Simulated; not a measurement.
Theory: DFT PBE, scalar-relativistic, plane waves, PAW. All cells share a 420 eV cutoff and Γ-centred k meshes spaced at most about 0.3 Å⁻¹ (about 0.25 or finer for metals, 2π included). No spin polarisation.

Each guess is relaxed in cell and atoms at zero pressure, on a coarse mesh first where it starts far from rest and then on a converged one. The steps can't lower the symmetry of the start, but it can rise. Energies are static (0 K, no zero-point motion).

Two unrelaxed guesses for Y₄I:

A.

```cif
data_structure
_symmetry_space_group_name_H-M 'I4/m'
_symmetry_Int_Tables_number 87
_cell_length_a 7.6101
_cell_length_b 7.6101
_cell_length_c 4.7253
_cell_angle_alpha 90.000
_cell_angle_beta 90.000
_cell_angle_gamma 90.000
_cell_volume 273.66
loop_
_atom_site_label
_atom_site_type_symbol
_atom_site_symmetry_multiplicity
_atom_site_Wyckoff_symbol
_atom_site_fract_x
_atom_site_fract_y
_atom_site_fract_z
_atom_site_occupancy
Y1 Y 8 h 0.19872 0.59932 0.00000 1
I1 I 2 a 0.00000 0.00000 0.00000 1
```

B.

```cif
data_structure
_symmetry_space_group_name_H-M 'P4/mmm'
_symmetry_Int_Tables_number 123
_cell_length_a 4.1708
_cell_length_b 4.1708
_cell_length_c 9.0771
_cell_angle_alpha 90.000
_cell_angle_beta 90.000
_cell_angle_gamma 90.000
_cell_volume 157.90
loop_
_atom_site_label
_atom_site_type_symbol
_atom_site_symmetry_multiplicity
_atom_site_Wyckoff_symbol
_atom_site_fract_x
_atom_site_fract_y
_atom_site_fract_z
_atom_site_occupancy
Y1 Y 4 i 0.00000 0.50000 0.23272 1
I1 I 1 d 0.50000 0.50000 0.50000 1
```

Task: Which guess leads to the lower structure, and by how much?

Result: A ends lower, by 0.39 eV/atom. A: I4/m at 27.4 Å³/atom → I4/m at 32.2 Å³/atom; B: P4/mmm at 31.6 Å³/atom → P4/mmm at 34.3 Å³/atom. Counting Y atoms around I (those within 1.25 times the shortest such distance or 1.15 times the sum of covalent radii, 1.27 where that leaves under three; a plus sign parts nearer from farther groups), the end of A has I 4+8 and the end of B has I 8. End of A. Conventional cell: a = 7.829 Å, c = 5.248 Å. Y has 1 I at 3.24 Å, 7 Y at 3.34–3.53 Å, 2 I at 3.79 Å and 2 Y at 3.86 Å; I has 4 Y at 3.24 Å and 8 Y at 3.79 Å. End of B. Conventional cell: a = 4.831 Å, c = 7.346 Å. Y has 2 I at 3.11 Å, 5 Y at 3.42 Å and 1 Y at 3.93 Å; I has 8 Y at 3.11 Å.

Ends held by symmetry can be saddle points. Neither end is the lowest form computed: that has space group Cmmm (No. 65) and lies 47 meV/atom below the better end. These runs have no spin–orbit coupling, which can matter for I. A magnetic state wasn't ruled out in cells without spin, among them I4/m, P4/mmm. Some types were kept out of the candidates beforehand, so the set may lack a known form.
